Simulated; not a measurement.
Method: DFT PBE, scalar-relativistic, plane waves, PAW. All cells share a 420 eV cutoff and Γ-centred k meshes spaced at most about 0.3 Å⁻¹ (about 0.25 or finer for metals, 2π included). No spin polarisation.

Temperature and zero-point effects are left out.

Compare these two cells of Te5As, each relaxed at this level.

A.

```cif
data_structure
_symmetry_space_group_name_H-M 'P6/mmm'
_symmetry_Int_Tables_number 191
_cell_length_a 5.5499
_cell_length_b 5.5499
_cell_length_c 6.2309
_cell_angle_alpha 90.000
_cell_angle_beta 90.000
_cell_angle_gamma 120.000
_cell_volume 166.21
loop_
_atom_site_label
_atom_site_type_symbol
_atom_site_symmetry_multiplicity
_atom_site_Wyckoff_symbol
_atom_site_fract_x
_atom_site_fract_y
_atom_site_fract_z
_atom_site_occupancy
Te1 Te 4 h 0.33333 0.66667 0.26074 1
Te2 Te 1 a 0.00000 0.00000 0.00000 1
As1 As 1 b 0.00000 0.00000 0.50000 1
```

B.

```cif
data_structure
_symmetry_space_group_name_H-M 'P-6m2'
_symmetry_Int_Tables_number 187
_cell_length_a 3.9872
_cell_length_b 3.9872
_cell_length_c 12.9196
_cell_angle_alpha 90.000
_cell_angle_beta 90.000
_cell_angle_gamma 120.000
_cell_volume 177.88
loop_
_atom_site_label
_atom_site_type_symbol
_atom_site_symmetry_multiplicity
_atom_site_Wyckoff_symbol
_atom_site_fract_x
_atom_site_fract_y
_atom_site_fract_z
_atom_site_occupancy
Te1 Te 2 h 0.33333 0.66667 0.85368 1
Te2 Te 2 g 0.00000 0.00000 0.66914 1
Te3 Te 1 d 0.33333 0.66667 0.50000 1
As1 As 1 a 0.00000 0.00000 0.00000 1
```

Question: Which is lower in energy, and by how much?

Answer: B is lower, by 218 meV/atom. A has space group P6/mmm (No. 191), 27.7 Å³/atom and no gap on its mesh; B has space group P-6m2 (No. 187), 29.6 Å³/atom and no gap. Counting all near atoms (for each partner element, those within 1.25 times its shortest distance or 1.15 times the sum of covalent radii, where it is the nearest in units of that sum or under 1.3; a plus sign parts groups by distance over the sum of covalent radii; the shortest distance is added where it exceeds 1.18 times the sum of covalent radii; a slash parts the counts of unlike sites), A has Te 2 from 3.1 Å/8, As 2+12 from 3.1 Å and B has Te 6/6+7, As 6. A holds Te–Te pairs (shortest 2.98 Å); in B the shortest Te–Te distance is 3.17 Å, near bonding range too. The lower one is the more open, so pressure narrows the difference. Even the lower one lies +0.20 eV/atom against the reference forms of the elements (uncorrected), so neither is stable at this level. Both come from invented guesses. The lowest form computed isn't among them: it has space group R-3m (No. 166), 32.5 Å³/atom and lies 44 meV/atom below the best shown.

These runs have no spin–orbit coupling, which can matter for Te. In P6/mmm, P-6m2 an odd number of electrons in the primitive cell allows no gap without spin; a larger cell or a magnetic state could open one. Cells relaxed within their symmetry can be saddle points. Some types were kept out of the candidates beforehand, so the set may lack a known form.
